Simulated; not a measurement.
## Two states of TiGaFe₂

```
Ga Ti Fe
1.0
     4.27479    0.00000    0.00000
    -2.11931    3.71513    0.00000
     0.00000    0.00000   18.44441
Ga Ti Fe
2 2 4
Direct
  0.07242 0.92948 0.01811
  0.38248 0.62356 0.21985
  0.73080 0.34386 0.12177
  0.05169 0.98870 0.30762
  0.36731 0.63018 0.07473
  0.68981 0.30418 0.25873
  0.00190 0.92570 0.16783
  0.28597 0.59826 0.34830
```

The numbers come from plane-wave PAW DFT: LDA, 420 eV, 5×5×1 (shifted by 0.5, 0, 0 steps) k points, fermi-dirac occupations (width 0.1 eV). Nothing was relaxed.

State A: Ti3 up, Ti4 up, Fe5 down, Fe6 down, Fe7 down, Fe8 down (collinear spin). State B: no moments (no spin polarisation).

Problem. Compare the two self-consistent states.

Solution. State A is lower by 78.0 meV an atom at zero smearing; in free energy at this smearing B lies +69.0 meV an atom from A.

| state | free energy (meV/atom) | largest moment in a small sphere (μB) | net moment (μB/cell) | gap on mesh (eV) | pressure (GPa) | largest force (eV/Å) |
| --- | --- | --- | --- | --- | --- | --- |
| A | 0.0 | 2.17 | 5.35 | metal | -7.7 | 1.73 |
| B | 69.0 | 0.00 | 0.00 | metal | -9.6 | 1.74 |

Origin: a slab in vacuum, so it need not be a known compound. Caveats: the exchange-correlation potential is rough where the density is thin; the k mesh is coarse if the cell is a metal; atoms or cell far from equilibrium; stress is the mean over slab and vacuum.

Time and hardware: of two timed runs behind this (inputs of 8 atoms), the shorter took 20 s of wall time and the longer 2.1 min, on one thread (processor not recorded). The program was a development build.
